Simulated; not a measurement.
KAcSe₂ in the NaFeO2-type structure

Method: PBEsol, scalar-relativistic; no spin polarisation; PAW, 600 eV, 6×6×6 k-mesh, Gaussian smearing of 0.05 eV. The datasets are the program's generated set soft_2.

```
K Ac Se
1.0
     2.26132    1.30557    7.56800
    -2.26132    1.30557    7.56800
     0.00000   -2.61115    7.56800
K Ac Se
1 1 2
Direct
  0.50000 0.50000 0.50000
  0.00000 0.00000 0.00000
  0.26010 0.26010 0.26010
  0.73990 0.73990 0.73990
```

The start was a prototype's sites filled with these elements, not a measured cell.

The cell has space group R-3m (read at 0.01 Å). In it the stress is -0.03, -0.03, -0.04, 0.00, 0.00, 0.00 GPa and the largest force component 0.006 eV/Å. Each change below starts from this cell, without further relaxation. Stress is in GPa, positive in compression, in the order xx, yy, zz, yz, xz, xy; energies are counted from the cell above.

**Question.** What happens when atom 3 (Se) is moved by 0.20 Å along y?

**Answer.** The energy changes by 57.9 meV per cell, and the force on it along the shift is -0.553 eV/Å (−F/u = 2.77 eV/Å²). Stress: 0.72, -0.39, 0.28, 0.84, 0.00, 0.00. The gap on the mesh goes from 2.38 eV to 2.37 eV.
```
atom  Fx (eV/Å)      Fy      Fz
  K1      0.000   0.116  -0.033
 Ac2      0.000   0.285   0.119
 Se3      0.000  -0.553  -0.084
 Se4      0.000   0.153  -0.002
```

**Question.** A single strain component, atoms carried along, gave the stress -0.83, -0.83, -1.59, 0.00, 0.00, 0.00. Which component, and about how large?

**Answer.** An engineering strain of 3 % in zz; the energy changes by 20.6 meV per cell.

Kohn–Sham gaps of semilocal functionals lie under measured ones, often by a third or more. Spin–orbit coupling, which matters for such heavy elements, is left out.

Timing: 3 timed runs behind this (PBEsol single point; inputs of 4 atoms) took 5.5 to 25 s of wall time each, on 4 threads of Arm Neoverse V1. Launch command: `dft run input.yaml --threads 4 --pin off --max-ram 4096MiB --backend cpu --events-out ev --progress --plain --runs-dir out`. The hosts were shared, so the times are rough. The program was a development build.
